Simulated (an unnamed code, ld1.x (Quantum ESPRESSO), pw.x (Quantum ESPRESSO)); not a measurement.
# pw.x on bcc Al: one setting changed

Potential: ultrasoft, ld1.x (Quantum ESPRESSO) 7.5, PBEsol; core [Ne], reference 3s2 3p1; waves: 3s (bound): rcut 1.40, rcutus 1.90 bohr; 3s channel at -0.05 Ry: rcut 1.40, rcutus 1.90 bohr; 3p (bound): rcut 1.78, rcutus 1.88 bohr; 3p channel at 0.45 Ry: rcut 1.78, rcutus 1.88 bohr; 3d channel at 0.4 Ry: rcut 1.55, rcutus 1.65 bohr; local part: all-electron potential smoothed inside 1.70 bohr (lloc = -1); core correction: none; augmentation: built from norm-conserving waves at rcut, not smoothed further.

The reference run (k-mesh 14³, cutoffs 40/600 Ry, Fermi–Dirac 0.01 Ry, mixing_beta 0.4, conv_thr 1e-9, no spin) gives 0.49 GPa at 16.575 Å³/atom, where all-electron LAPW gives 0.16 GPa. This run, with its own iteration cap, changes degauss to 1e-05, a wrong or extreme entry chosen on purpose.

```
&control
  calculation='scf', prefix='x', pseudo_dir='./', outdir='./tmp', tstress=.true., disk_io='none'
/
&system
  ibrav=0, nat=1, ntyp=1, ecutwfc=40, ecutrho=600, nbnd=8,
  occupations='smearing', smearing='fd', degauss=1e-05
/
&electrons
  conv_thr=1e-09, mixing_beta=0.4, electron_maxstep=70
/
ATOMIC_SPECIES
Al 1.0 Al.UPF
CELL_PARAMETERS angstrom
  -1.60619344 1.60619344 1.60619344
  1.60619344 -1.60619344 1.60619344
  1.60619344 1.60619344 -1.60619344
ATOMIC_POSITIONS crystal
Al 0.0000 0.0000 0.0000
K_POINTS automatic
14 14 14 0 0 0
```

```bash
pw.x < Al.scf.in > Al.scf.out
```

**Question.** How does the run end?

**Answer.** It converges in 6 iterations; the free energy moves by +13.4 meV/atom and the pressure by +0.19 GPa. With next to no smearing the run approaches the zero-width result on this mesh, which converges more slowly with k-points.

```
Message from routine setup:
     using ibrav=0 with symmetry is DISCOURAGED, use correct ibrav instead
     lattice parameter (alat)  =       5.2572  a.u.
     unit-cell volume          =     111.8536 (a.u.)^3
     number of electrons       =         3.00
     number of Kohn-Sham states=            8
     kinetic-energy cutoff     =      40.0000  Ry
     charge density cutoff     =     600.0000  Ry
     scf convergence threshold =      1.0E-09
     Exchange-correlation= PBESOL
     number of k points=   104  Fermi-Dirac smearing, width (Ry)=  0.0000
     iteration #  1     ecut=    40.00 Ry     beta= 0.40
     total energy              =      -4.15878507 Ry
     estimated scf accuracy    <       0.00460388 Ry
     iteration #  2     ecut=    40.00 Ry     beta= 0.40
     total energy              =      -4.15840615 Ry
     estimated scf accuracy    <       0.00149591 Ry
     iteration #  3     ecut=    40.00 Ry     beta= 0.40
     total energy              =      -4.15843222 Ry
     estimated scf accuracy    <       0.00000106 Ry
     iteration #  4     ecut=    40.00 Ry     beta= 0.40
     total energy              =      -4.15843256 Ry
     estimated scf accuracy    <       0.00000023 Ry
     iteration #  5     ecut=    40.00 Ry     beta= 0.40
     total energy              =      -4.15843257 Ry
     estimated scf accuracy    <          9.0E-09 Ry
     iteration #  6     ecut=    40.00 Ry     beta= 0.40
     the Fermi energy is     7.8591 ev
!    total energy              =      -4.15843257 Ry
     estimated scf accuracy    <          5.4E-11 Ry
     smearing contrib. (-TS)   =      -0.00000023 Ry
     The total energy is F=E-TS. E is the sum of the following terms:
     one-electron contribution =       2.82950907 Ry
     hartree contribution      =       0.00343406 Ry
     xc contribution           =      -1.59594979 Ry
     ewald contribution        =      -5.39542568 Ry
     convergence has been achieved in   6 iterations
          total   stress  (Ry/bohr**3)                   (kbar)     P=        6.82
     Message from routine punch:
     Nothing written, as per user request (disk_io='none')
```

The run took about 6.8 s on one core of a shared host (Neoverse-V1, 64 threads, 495 GiB, load 36).
